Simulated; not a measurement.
Method: DFT PBE, scalar-relativistic, plane waves, PAW. Settings: cutoff 420 eV, Γ-centred meshes spaced at most about 0.3 Å⁻¹, and about 0.25 Å⁻¹ or finer for metals (2π included), Gaussian smearing. No spin polarisation.

Each guess is relaxed in cell and atoms at zero pressure, on a coarse mesh first where it starts far from rest and then on a converged one. The steps can't lower the symmetry of the start, but it can rise. Energies are static (0 K, no zero-point motion).

Two unrelaxed guesses for La4Ir:

A.

```yaml
crystal:
  lattice:
    - [5.53440, 0.00000, 0.00000]
    - [0.00000, 5.53440, 0.00000]
    - [0.00000, 0.00000, 5.53440]
  atoms:
    - { symbol: La, position: [0.24378, 0.75622, 0.75622] }
    - { symbol: La, position: [0.75622, 0.24378, 0.75622] }
    - { symbol: La, position: [0.75622, 0.75622, 0.24378] }
    - { symbol: La, position: [0.24378, 0.24378, 0.24378] }
    - { symbol: Ir, position: [0.00000, 0.00000, 0.00000] }
```

B.

```yaml
crystal:
  lattice:
    - [6.11787, 0.00000, 0.00000]
    - [-3.05893, 5.29823, 0.00000]
    - [0.00000, 0.00000, 7.57883]
  atoms:
    - { symbol: La, position: [0.00000, 0.00000, 0.34600] }
    - { symbol: La, position: [0.00000, 0.00000, 0.65400] }
    - { symbol: La, position: [0.33333, 0.66667, 0.50000] }
    - { symbol: La, position: [0.66667, 0.33333, 0.50000] }
    - { symbol: Ir, position: [0.00000, 0.00000, 0.00000] }
```

**Question.** Where do they end, and which end is lower?

**Answer.** A ends lower, by 0.91 eV/atom. A: P-43m at 33.9 Å³/atom → P-43m at 38.4 Å³/atom; B: P6/mmm at 49.1 Å³/atom → P6/mmm at 51.5 Å³/atom. Counting all near atoms (those within 1.25 times the shortest distance at each site; a plus sign parts nearer from farther groups; a slash parts the counts of unlike sites), the end of A has La 1, Ir 4 and the end of B has La 1/3+6, Ir 2. End of A. Conventional cell: a = 5.770 Å. La is surrounded by 1 Ir at 2.69 Å, 3 La at 3.76 Å, 6 La at 4.09 Å and 3 La at 4.40 Å; Ir has 4 La at 2.69 Å. End of B. Conventional cell: a = 5.887 Å, c = 8.573 Å. La on a site of symmetry 6mm is surrounded by 1 Ir at 2.50 Å, 1 La at 3.57 Å and 6 La at 3.84 Å; La on a site of symmetry -6m2 is surrounded by 3 La at 3.40 Å and 6 La at 3.84 Å; Ir has 2 La at 2.50 Å.

Ends held by symmetry can be saddle points. Even the lowest of the cells shown lies +0.04 eV/atom against the elements. Spin–orbit coupling, which can matter for Ir, is left out. Some candidate types were left out of the draw beforehand, so a known form may be missing.
